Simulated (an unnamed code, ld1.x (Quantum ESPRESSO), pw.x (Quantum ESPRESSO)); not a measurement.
Rb (Z = 37): does the TM potential hold in the solid?

ld1.x (Quantum ESPRESSO) 7.5 input, shortened:

```
&input
   title='Rb', zed=37., rel=1, dft='PBE', iswitch=3,
   config='[Kr] 4d-2 5s1 5p0'
 /
 &inputp
   pseudotype=2, tm=.true., lloc=0,
   nlcc=.false.
 /
3
5P  2  1   0.00   0.00  4.20  4.20  0.0
4D  3  2  -2.00   0.25  4.60  4.60  0.0
5S  1  0   1.00   0.00  3.30  3.30  0.0
 &test
   configts(1)='5s1 5p0'
 /
```

Crystal test: diamond Rb in pw.x 7.5, no spin, 8³ k-points, Fermi–Dirac smearing 0.01 Ry, cutoffs 35/140 Ry. The reference is all-electron LAPW (unnamed code) with the same functional, mesh and smearing; V0 and B0 come from Birch–Murnaghan fits to the pressures at five volumes. Errors are pseudo minus all-electron; Δ is the rms difference of the E(V) curves that follow from these fits, minima aligned, over ±6 % about the mean V0. Mesh and smearing are coarse, so the numbers serve the comparison and aren't converged zero-temperature values; the lattice is a test structure that the element need not adopt.

All-electron: a0 = 10.418 Å (V0 = 141.33 Å³/atom), B0 = 0.9 GPa.

Question: How far does the potential miss the all-electron equation of state?

Answer: mean pressure error (GPa): +0.01; a0 (Å): 10.463; a0 error (%): +0.43; B0 error (%): -10.0; Δ (meV/atom): 0.4. The largest radius (4.60 bohr) exceeds half the bond length (4.27 bohr), so the spheres overlap, which is one possible source of error among others. The logarithmic derivative shows an extra or strongly shifted pseudo pole above the reference energy (s near 1.66 Ry).

```
V (Å³/atom)  P all-electron (GPa)  P pseudo (GPa)
    134.625                  0.05            0.06
    138.168                  0.02            0.03
    141.711                 -0.00            0.01
    145.254                 -0.02           -0.01
    148.797                 -0.04           -0.03
```

Question: At the middle volume, how do free energy and pressure move when the wave cutoff is lowered (ecutrho kept at four times it)?

Answer:

```json
{"cutoff (Ry)": "16", "shift of F (meV/atom)": "+0.5", "shift of P (GPa)": "+0.00"}
{"cutoff (Ry)": "21", "shift of F (meV/atom)": "+0.2", "shift of P (GPa)": "-0.00"}
{"cutoff (Ry)": "28", "shift of F (meV/atom)": "+0.0", "shift of P (GPa)": "+0.00"}
```

The run at the middle volume (29 k-points, 7 iterations) took about 35 s on one core of a shared host (Neoverse-V1, 32 threads, 247 GiB, load 12).
